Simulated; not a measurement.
Level of theory: DFT PBE, scalar-relativistic, plane waves, PAW. Several structures of Si4IrPt were relaxed, and the powder pattern of one of them was computed from 10° to 70° in 2θ (λ = 1.5406 Å; lines under 1 % are left out).

Cu Kα1 powder pattern (kinematic, no thermal factors).
2θ (°) (relative intensity): 12.19 (2), 24.53 (43), 25.76 (3), 25.96 (1), 26.93 (5), 27.02 (100), 27.59 (1), 27.68 (39), 30.43 (55), 31.52 (25), 33.13 (2), 37.16 (5), 39.81 (1), 42.36 (36), 42.43 (25), 44.70 (13), 46.33 (31), 46.51 (3), 46.87 (1), 47.72 (1), 48.27 (3), 49.22 (20), 50.28 (6), 50.29 (10), 51.64 (18), 52.79 (15), 53.39 (19), 53.44 (13), 53.47 (5), 55.51 (8), 55.72 (9), 57.17 (5), 59.48 (1), 61.25 (2), 61.27 (3), 63.32 (9), 65.78 (2), 65.81 (3), 66.02 (5), 69.52 (4), 69.53 (6)

Task: Which structure gives it?
A.

```cif
data_structure
_symmetry_space_group_name_H-M 'F-43m'
_symmetry_Int_Tables_number 216
_cell_length_a 6.9984
_cell_length_b 6.9984
_cell_length_c 6.9984
_cell_angle_alpha 90.000
_cell_angle_beta 90.000
_cell_angle_gamma 90.000
_cell_volume 342.77
loop_
_atom_site_label
_atom_site_type_symbol
_atom_site_symmetry_multiplicity
_atom_site_Wyckoff_symbol
_atom_site_fract_x
_atom_site_fract_y
_atom_site_fract_z
_atom_site_occupancy
Si1 Si 16 e 0.62471 0.12471 0.87529 1
Ir1 Ir 4 d 0.25000 0.25000 0.75000 1
Pt1 Pt 4 a 0.00000 0.00000 0.00000 1
```

B.

```cif
data_structure
_symmetry_space_group_name_H-M 'P-6m2'
_symmetry_Int_Tables_number 187
_cell_length_a 3.8863
_cell_length_b 3.8863
_cell_length_c 7.4074
_cell_angle_alpha 90.000
_cell_angle_beta 90.000
_cell_angle_gamma 120.000
_cell_volume 96.89
loop_
_atom_site_label
_atom_site_type_symbol
_atom_site_symmetry_multiplicity
_atom_site_Wyckoff_symbol
_atom_site_fract_x
_atom_site_fract_y
_atom_site_fract_z
_atom_site_occupancy
Si1 Si 2 g 0.00000 0.00000 0.66836 1
Si2 Si 2 i 0.66667 0.33333 0.83731 1
Ir1 Ir 1 a 0.00000 0.00000 0.00000 1
Pt1 Pt 1 f 0.66667 0.33333 0.50000 1
```

C.

```cif
data_structure
_symmetry_space_group_name_H-M 'Cc'
_symmetry_Int_Tables_number 9
_cell_length_a 6.7104
_cell_length_b 4.0516
_cell_length_c 14.7121
_cell_angle_alpha 90.000
_cell_angle_beta 99.629
_cell_angle_gamma 90.000
_cell_volume 394.36
loop_
_atom_site_label
_atom_site_type_symbol
_atom_site_symmetry_multiplicity
_atom_site_Wyckoff_symbol
_atom_site_fract_x
_atom_site_fract_y
_atom_site_fract_z
_atom_site_occupancy
Si1 Si 4 a 0.49751 0.52780 0.64950 1
Si2 Si 4 a 0.32728 0.00363 0.59608 1
Si3 Si 4 a 0.35177 0.23606 0.92901 1
Si4 Si 4 a 0.48379 0.74245 0.82539 1
Ir1 Ir 4 a 0.53071 0.72348 0.99131 1
Pt1 Pt 4 a 0.30213 0.24091 0.75894 1
```

D.

```cif
data_structure
_symmetry_space_group_name_H-M 'P6/mmm'
_symmetry_Int_Tables_number 191
_cell_length_a 4.2534
_cell_length_b 4.2534
_cell_length_c 5.6029
_cell_angle_alpha 90.000
_cell_angle_beta 90.000
_cell_angle_gamma 120.000
_cell_volume 87.79
loop_
_atom_site_label
_atom_site_type_symbol
_atom_site_symmetry_multiplicity
_atom_site_Wyckoff_symbol
_atom_site_fract_x
_atom_site_fract_y
_atom_site_fract_z
_atom_site_occupancy
Si1 Si 4 h 0.33333 0.66667 0.73858 1
Ir1 Ir 1 b 0.00000 0.00000 0.50000 1
Pt1 Pt 1 a 0.00000 0.00000 0.00000 1
```

Result: C. Its strongest line, at 2θ = 27.02°, has d = λ/(2 sin θ) = 3.297 Å and is the (1 1 1) reflection of the conventional Cc cell with a = 6.710 Å, b = 4.052 Å, c = 14.712 Å, β = 99.6°. The others have their strongest lines at 36.3° (A); 29.1° (B); 24.1° (D).

The cells needn't be stable.
